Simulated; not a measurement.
## SnO under strain — ¹⁷O NMR of the central transition

Cell: a COD entry, relaxed with PBE at fixed cell and then changed (z compressed by 1 %, ions relaxed).

```
CELL_PARAMETERS angstrom
2.50000 -2.86000 0.00000
2.50000 2.86000 0.00000
0.00000 0.00000 11.00880
ATOMIC_POSITIONS crystal
Sn 0.00000 0.00000 0.98686
Sn 0.00000 0.00000 0.48686
Sn 0.49987 0.50013 0.27013
Sn 0.50013 0.49987 0.77013
O 0.00000 0.49997 0.37850
O 0.00000 0.50003 0.87850
O 0.50003 0.00000 0.37850
O 0.49997 0.00000 0.87850
```

Atom numbers follow the list; atoms alike are taken as one site, whose name carries the number of the first.

Computed with an electronic-structure code: DFT, PBE, plane waves and PAW, scalar-relativistic, 420 eV cutoff, Γ-centred 8×8×3 k-points, Fermi–Dirac smearing 0.02 eV.

¹⁷O has I = 5/2 and Q = -25.58 mb (Pyykkö 2018); at 21.1 T its Larmor frequency is ν₀ = 121.8 MHz. Only the quadrupole interaction is simulated: positions count from each site's isotropic chemical shift, and J coupling is left out, as are shift anisotropy and dipolar coupling, which fast spinning averages.

Task: What does the ¹⁷O spectrum (fast magic-angle spinning) show for each site?

Result: 

```csv
site,first shell,C_Q (MHz),η,P_Q (MHz),δ_QIS (ppm),breadth (kHz)
O,4 Sn at 2.24 Å,3.11,0.42,3.20,-4.14,1.17
```

δ_QIS = −(ν_Q²/30ν₀²)[I(I+1) − 3/4](1 + η²/3) × 10⁶ ppm with ν_Q = 3|C_Q|/[2I(2I−1)]; it falls as 1/B₀² in ppm, and the breadth as 1/B₀ in kHz.

Without spin–orbit coupling (the program notes it for Sn) the gradients can shift by some per cent, and by up to a factor of two, as the program warns. The database positions were far from equilibrium, so the relaxed structure may not be the compound's real one.

The relaxation (4 steps) took 53 s of wall time (50 s of CPU time) and 0.59 GiB at its peak, on 1 thread of Intel Xeon 6975P-C (Granite Rapids) (x86_64; 16 cores open to the job, memory cap 3.0 GiB, no GPU), a shared host with a load of 0.5 a core.
